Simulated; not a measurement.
## Thermal properties of CdTe from its phonons

Level of theory: DFT PBE, scalar-relativistic, plane waves, PAW. Plane waves to 420 eV; Γ-centred k mesh 4×4×6; fixed occupations. No spin polarisation. Phonons by linear response, acoustic sum rule imposed.

The cell, relaxed at this level:
```xyz
8
Lattice="8.0723 0.0000 0.0000 0.0000 8.0723 0.0000 0.0000 0.0000 4.6920" Properties=species:S:1:pos:R:3 pbc="T T T"
Cd    5.4540    5.4540    0.0000
Cd    1.4178    6.6545    2.3460
Cd    6.6545    1.4178    2.3460
Cd    2.6184    2.6184    0.0000
Te    6.5907    6.5907    2.3460
Te    1.4816    1.4816    2.3460
Te    5.5177    2.5546    0.0000
Te    2.5546    5.5177    0.0000
```

It was reached by relaxing an invented guess, and it needn't be the stable form of this composition. Spin–orbit coupling is left out, which matters for heavy elements. The q mesh is coarse, so values between its points are rough.

Force constants from linear response on a 1×1×2 q mesh, interpolated to a fine mesh.

Phonon density of states, in bins of 5 cm⁻¹:
| bin centre (cm⁻¹) | share of modes (%) |
| --- | --- |
| -2.5 | 0.0 |
| 2.5 | 0.1 |
| 7.5 | 0.5 |
| 12.5 | 1.1 |
| 17.5 | 2.1 |
| 22.5 | 2.4 |
| 27.5 | 3.7 |
| 32.5 | 7.2 |
| 37.5 | 5.3 |
| 42.5 | 4.9 |
| 47.5 | 4.6 |
| 52.5 | 2.4 |
| 57.5 | 0.5 |
| 62.5 | 0.6 |
| 67.5 | 0.8 |
| 72.5 | 0.9 |
| 77.5 | 1.0 |
| 82.5 | 1.6 |
| 87.5 | 2.1 |
| 92.5 | 2.1 |
| 97.5 | 2.2 |
| 102.5 | 3.6 |
| 107.5 | 7.9 |
| 112.5 | 3.3 |
| 117.5 | 1.8 |
| 122.5 | 2.3 |
| 127.5 | 1.6 |
| 132.5 | 7.0 |
| 137.5 | 9.0 |
| 142.5 | 7.5 |
| 147.5 | 3.1 |
| 152.5 | 6.0 |
| 157.5 | 0.4 |
| 162.5 | 0.0 |

(1) How much zero-point energy does an atom carry?

(2) How large are the vibrational entropy and heat capacity at 300 K?

(3) Tabulate them against temperature.

Answers

(1) 17.1 meV.

(2) S = 6.05 k_B and C_V = 2.94 k_B per atom, 98 % of the Dulong–Petit value.

(3)
| T (K) | F_vib (meV/atom) | S (k_B/atom) | C_V (k_B/atom) |
| --- | --- | --- | --- |
| 100 | 4.7 | 2.97 | 2.53 |
| 200 | -29.9 | 4.87 | 2.87 |
| 300 | -77.2 | 6.05 | 2.94 |
| 400 | -133.1 | 6.89 | 2.96 |
| 500 | -195.5 | 7.56 | 2.98 |
| 600 | -263.1 | 8.10 | 2.98 |
| 700 | -334.9 | 8.56 | 2.99 |
| 800 | -410.4 | 8.96 | 2.99 |
| 900 | -489.2 | 9.31 | 2.99 |
| 1000 | -570.8 | 9.63 | 2.99 |

Timing: the PBE phonon run behind this took 10 min of wall time on 4 threads of Arm Neoverse V2, with a peak memory of 5 GiB. The command was `dft run input.yaml --threads 4 --pin off --max-ram 8192MiB --backend cpu --events-out ev --progress --plain --runs-dir out`. The host was shared with other jobs. The program was a development build.
